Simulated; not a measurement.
Input

```yaml
crystal:
  lattice:
    - [-1.5863019837, 1.6552784128, 1.214289939]
    - [1.6552784128, -1.5863019837, 1.214289939]
    - [2.7621030064, 2.7621030064, -1.0879594827]
  atoms:
    - { symbol: Ni, position: [0.0077243026, 0.9922756974, 0.0], spin: 0.762 }
    - { symbol: Ni, position: [0.7422756974, 0.2577243026, 0.5], spin: 0.762 }
hamiltonian:
  xc: r2scan
  pseudopotentials:
    kind: paw
    paw:
      Ni: "pseudopotentials/Ni.paw"
basis:
  ecutwfc: 500
  fft_grid_basis: typed
kpoints:
  mp_grid: { grid: [17, 17, 9], shift: [0, 0, 0] }
magnetization:
  spin_polarized: true
scf:
  occupations: { method: fermi_dirac, width: 0.05 }
  lower_state_search: "off"
output:
  stress: true
```

Terminal output

```
Engine: dft, x86_64-unknown-linux-gnu
Pseudopotentials: kind: paw
Pseudopotential: Ni, paw, valence charge 18, recommended cutoff 500 eV (meta_gga) 
Functional definition: r2SCAN
  parameter k0 = 0.174
  parameter k1 = 0.065
  parameter a1 = 4.9479
  exchange = r2scan_x(k0 = k0, k1 = k1, a1 = a1)
  correlation = r2scan_c
Crystal: 2 atoms, lattice volume = 21.988 Å³
Basis set: ecut = 500 eV, 569 PW (Γ), exchange–correlation on 80×80×120 points (64 copies of the dense FFT grid, shifted against one another)
Bands: 23, of which v1, the nominal top of the filled ones, is band 18 counted from 1 (17 counted from 0)
Symmetry: 4 space group operations
Space group: C2/c (ITA 15), of the structure as read, at distance tolerance 2.8e-5 Å
Magnetic group: BNS 15.85 (UNI 92), of the structure as read, at distance tolerance 2.8e-5 Å
k-points: 693 of 2601
Non-local potential: Ni, projectors of the file, l = 0: 3, l = 1: 2, l = 2: 3, l = 3: 1
PAW form: soft (Blöchl's): semilocal exchange-correlation on the pseudo side does not see the compensation charge
PAW frozen core: Ni, regenerated for the run's functional (the file was generated under x = pbe(κ = 0.804, μ = 0.2195149727645171), c = pbe(β = 0.06672455060314922))
PAW one-centre angular grid: Ni, 590 points (default); XC on 160 Gauss nodes
Initial density: superposition of atomic densities (chi_scale 0.1, normalization cell)
Starting moments: Σ|m| = 1.524 μB on 2 of 2 sites
Initial wavefunctions: pseudopotential atomic-orbital guess
Functional: x = r2scan, c = r2scan; τ floored in thin density (d = 2e-4 eV/Å³)
iter 1 solved again at ethr=1.11e-3 eV; its pass at ethr=3.10e-3 eV (dr2=3.99e-1 eV) is discarded
SCF iter   1: F=-11690.096305 eV  HF=-11690.057222 eV  |F-HF|=3.91e-2  |Δ(HF+E_count)|=         —  Δρ=3.79e-2 (↑3.79e-2 ↓2.56e-2)  dr2=3.98e-1  dr2_τ=1.40e-2  dr2_m=2.83e-2  M=1.318 μB ∫|m|=1.393 μB  β_m=0.30  ethr=1.11e-3  ⟨swp⟩=1.0  Hψ=177137  notcnv=0
SCF iter   2: F=-11690.245245 eV  HF=-11690.222797 eV  |F-HF|=2.24e-2  |Δ(HF+E_count)|=   1.66e-1  Δρ=2.36e-2 (↑2.36e-2 ↓1.33e-2)  dr2=1.18e-1  dr2_τ=1.46e-3  dr2_m=2.24e-2  M=1.327 μB ∫|m|=1.434 μB  β_m=1.00  ethr=1.11e-3  ⟨swp⟩=3.9  Hψ=62801  notcnv=0  κ⁻¹=1.0e0(r=1)
SCF iter   3: F=-11690.282507 eV  HF=-11690.254592 eV  |F-HF|=2.79e-2  |Δ(HF+E_count)|=   3.18e-2  Δρ=8.84e-3 (↑8.84e-3 ↓5.59e-3)  dr2=8.95e-3  dr2_τ=3.52e-4  dr2_m=7.13e-3  M=1.323 μB ∫|m|=1.527 μB  β_m=1.00  ethr=3.27e-4  ⟨swp⟩=3.4  Hψ=69448  notcnv=0  κ⁻¹=3.1e-3(r=2)
SCF iter   4: F=-11690.284878 eV  HF=-11690.250288 eV  |F-HF|=3.46e-2  |Δ(HF+E_count)|=   4.30e-3  Δρ=3.76e-3 (↑3.76e-3 ↓2.11e-3)  dr2=1.49e-3  dr2_τ=9.66e-6  dr2_m=1.21e-3  M=1.326 μB ∫|m|=1.566 μB  β_m=1.00  ethr=2.48e-5  ⟨swp⟩=2.1  Hψ=72673  notcnv=0  defer=31  κ⁻¹=1.6e-4(r=3)
SCF iter   5: F=-11690.285092 eV  HF=-11690.264260 eV  |F-HF|=2.08e-2  |Δ(HF+E_count)|=   1.40e-2  Δρ=7.14e-3 (↑2.29e-3 ↓7.14e-3)  dr2=9.16e-3  dr2_τ=1.54e-5  dr2_m=1.40e-3  M=1.348 μB ∫|m|=1.603 μB  β_m=1.00  ethr=4.14e-6  ⟨swp⟩=2.0  Hψ=70917  notcnv=0  defer=32  κ⁻¹=1.1e-4(r=4)
SCF iter   6: F=-11690.290974 eV  HF=-11690.271375 eV  |F-HF|=1.96e-2  |Δ(HF+E_count)|=   7.11e-3  Δρ=2.27e-3 (↑2.95e-4 ↓2.27e-3)  dr2=5.81e-4  dr2_τ=2.17e-5  dr2_m=2.53e-4  M=1.355 μB ∫|m|=1.618 μB  β_m=1.00  ethr=4.14e-6  ⟨swp⟩=2.0  Hψ=69522  notcnv=0  defer=97  κ⁻¹=2.2e-5(r=5)
SCF iter   7: F=-11690.291784 eV  HF=-11690.278845 eV  |F-HF|=1.29e-2  |Δ(HF+E_count)|=   7.47e-3  Δρ=2.79e-3 (↑6.47e-4 ↓2.79e-3)  dr2=1.06e-3  dr2_τ=3.98e-6  dr2_m=3.10e-4  M=1.365 μB ∫|m|=1.635 μB  β_m=1.00  ethr=1.61e-6  ⟨swp⟩=2.0  Hψ=50984  notcnv=0  defer=97  κ⁻¹=5.3e-6(r=6)
SCF iter   8: F=-11690.291964 eV  HF=-11690.284261 eV  |F-HF|=7.70e-3  |Δ(HF+E_count)|=   5.42e-3  Δρ=3.04e-3 (↑7.10e-4 ↓3.04e-3)  dr2=1.58e-3  dr2_τ=3.28e-6  dr2_m=3.20e-4  M=1.376 μB ∫|m|=1.652 μB  β_m=1.00  ethr=1.61e-6  ⟨swp⟩=2.3  Hψ=62423  notcnv=0  defer=97  κ⁻¹=2.0e-6(r=7)
SCF iter   9: F=-11690.292428 eV  HF=-11690.287008 eV  |F-HF|=5.42e-3  |Δ(HF+E_count)|=   2.75e-3  Δρ=2.59e-3 (↑8.29e-4 ↓2.59e-3)  dr2=1.31e-3  dr2_τ=5.00e-6  dr2_m=1.80e-4  M=1.385 μB ∫|m|=1.664 μB  β_m=1.00  ethr=1.61e-6  ⟨swp⟩=1.1  Hψ=37894  notcnv=0  defer=97  κ⁻¹=2.2e-7(r=8)
SCF iter  10: F=-11690.292886 eV  HF=-11690.289132 eV  |F-HF|=3.75e-3  |Δ(HF+E_count)|=   2.12e-3  Δρ=2.23e-3 (↑7.64e-4 ↓2.23e-3)  dr2=9.75e-4  dr2_τ=4.23e-6  dr2_m=1.28e-4  M=1.391 μB ∫|m|=1.674 μB  β_m=1.20  ethr=1.61e-6  ⟨swp⟩=1.1  Hψ=37679  notcnv=0  defer=97
Mixer restart at iter 10: flushing history
spin-set hold released at iteration 10 (site moments contracting): the magnetisation degrees of freedom join the quasi-Newton model from the next iteration; the mixer history was flushed
Error: SIGTERM received: cancelled by the caller after 10 completed SCF iterations
```

The run was cut off at its time limit.

The r2SCAN equation of state behind this (2 atoms in its input) was stopped at its time limit after 1.7 min of wall time on one thread of Intel Xeon Platinum 8259CL (Skylake/Cascade Lake). Command: `dft run input.yaml --threads 1 --pin off --max-ram 3584MiB --backend cpu --events-out ev --progress --plain --runs-dir out`. The host was shared, so the time is rough. The program was a development build.
